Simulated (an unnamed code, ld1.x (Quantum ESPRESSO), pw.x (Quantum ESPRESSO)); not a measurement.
## Equation-of-state test of one TM potential (zirconium (Zr))

ld1.x (Quantum ESPRESSO) 7.5 input, shortened:

```
&input
   title='Zr', zed=40., rel=1, dft='PBE', iswitch=3,
   config='[Kr] 4d2 5s2 5p0'
 /
 &inputp
   pseudotype=2, tm=.true., lloc=0,
   nlcc=.false.
 /
3
5P  2  1   0.00   0.00  3.25  3.25  0.0
4D  3  2   2.00   0.00  1.50  1.50  0.0
5S  1  0   2.00   0.00  3.00  3.00  0.0
 &test
   configts(1)='4d2 5s2 5p0'
 /
```

Atomic tests: cutoffs needed: 35 Ry and 45 Ry (the cutoffs (Ry, on a coarse ladder) from which the occupation-weighted sum of valence levels, in a spherical-Bessel basis at the reference potential, stays within 10 and 1 mRy of its value at 400 Ry); ghost test: no extra level below or beside the all-electron valence levels (p, d, s, f tested) (spherical-Bessel basis up to 400 Ry, 20 bohr box); largest excitation error: +315 meV (all-electron minus pseudo) for 4d1 5s0 5p0, out of 7 test configurations.

Crystal test: bcc Zr in pw.x 7.5, no spin, 13³ k-points, Fermi–Dirac smearing 0.01 Ry, cutoffs 55/220 Ry. The reference is all-electron LAPW (unnamed code) with the same functional, mesh and smearing; V0 and B0 come from Birch–Murnaghan fits to the pressures at five volumes. Errors are pseudo minus all-electron; Δ is the rms difference of the E(V) curves that follow from these fits, minima aligned, over ±6 % about the mean V0. Mesh and smearing are coarse, so the numbers serve the comparison and aren't converged zero-temperature values; the lattice is a test structure that the element need not adopt.

All-electron: a0 = 3.582 Å (V0 = 22.98 Å³/atom), B0 = 86.4 GPa.

Question: How far does the potential miss the all-electron equation of state?

Answer: mean pressure error (GPa): +6.85. The pressure does not cross zero within the volumes sampled, so no fit is given. The largest radius (3.25 bohr) exceeds half the bond length (2.93 bohr), so the spheres overlap, which is one possible source of error among others. This is a poor potential for the solid.

```tsv
V (Å³/atom)	P all-electron (GPa)	P pseudo (GPa)
21.920	4.41	12.26
22.497	1.91	9.21
23.074	-0.34	6.47
23.651	-2.37	3.99
24.228	-4.19	1.75
```

Question: At the middle volume, how do free energy and pressure move when the wave cutoff is lowered (ecutrho kept at four times it)?

Answer:

```tsv
cutoff (Ry)	shift of F (meV/atom)	shift of P (GPa)
25	+421.0	-8.41
33	+87.7	-2.21
44	+10.6	-0.35
```

The run at the middle volume (84 k-points, 8 iterations) took about 9.8 s on one core of a shared host (Neoverse-V1, 32 threads, 247 GiB, load 20).
